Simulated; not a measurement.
Notes on Ca$_{7}$S$_{8}$

```
Ca S
1.0
     0.00000    5.69735    5.69735
     5.69735    0.00000    5.69735
     5.69735    5.69735    0.00000
Ca S
7 8
Cartesian
  2.8487 2.8487 0.0000
  2.8487 0.0000 2.8487
  5.6974 2.8487 2.8487
  0.0000 2.8487 2.8487
  2.8487 5.6974 2.8487
  2.8487 2.8487 5.6974
  5.6974 5.6974 5.6974
  2.8487 2.8487 2.8487
  5.6974 5.6974 2.8487
  5.6974 2.8487 5.6974
  8.5460 5.6974 5.6974
  2.8487 5.6974 5.6974
  5.6974 8.5460 5.6974
  5.6974 5.6974 8.5460
  8.5460 8.5460 8.5460
```

Level: PBE, collinear spin; 420 eV; 4×4×4 Γ-centred mesh; fermi-dirac occupations (width 0.1 eV); the program, fixed geometry.

The state carries no moments; the state need not be the lowest.

**Contacts.** Ca–S at 2.85 Å: least valence density 0.17 e/Å³ and ELF 0.10 there. These are pseudo-fields; inside the PAW spheres they differ from the all-electron ones.
**Formation energy.** -1.82 eV an atom against the elements' usual phases (free molecules for gases, crystals otherwise, with no correction for O₂ or N₂), so it is bound against them; other compounds may still compete. Relaxing would lower it.
**Charges.** Bader charges in e: Ca +1.43 to +1.47, S -1.43 to -1.24. In the mean Ca gives up most and S takes most.
**At the Fermi level.** It is a metal, with about 8.9 states/eV a cell as the mean within 0.25 eV of the Fermi level, mostly S p (96 %).
**Forces.** The largest is on S13 (and as large on other atoms): 0.29 eV/Å, components (0.00, -0.29, 0.00). It makes 90° with the line to a nearest neighbour, Ca1 at 2.85 Å.

Origin: a cell with a point defect, so it need not be a known compound.

Run time: the run behind this (15 atoms in its input) took 71 s of wall time on 2 threads (processor not recorded). The program was a development build.
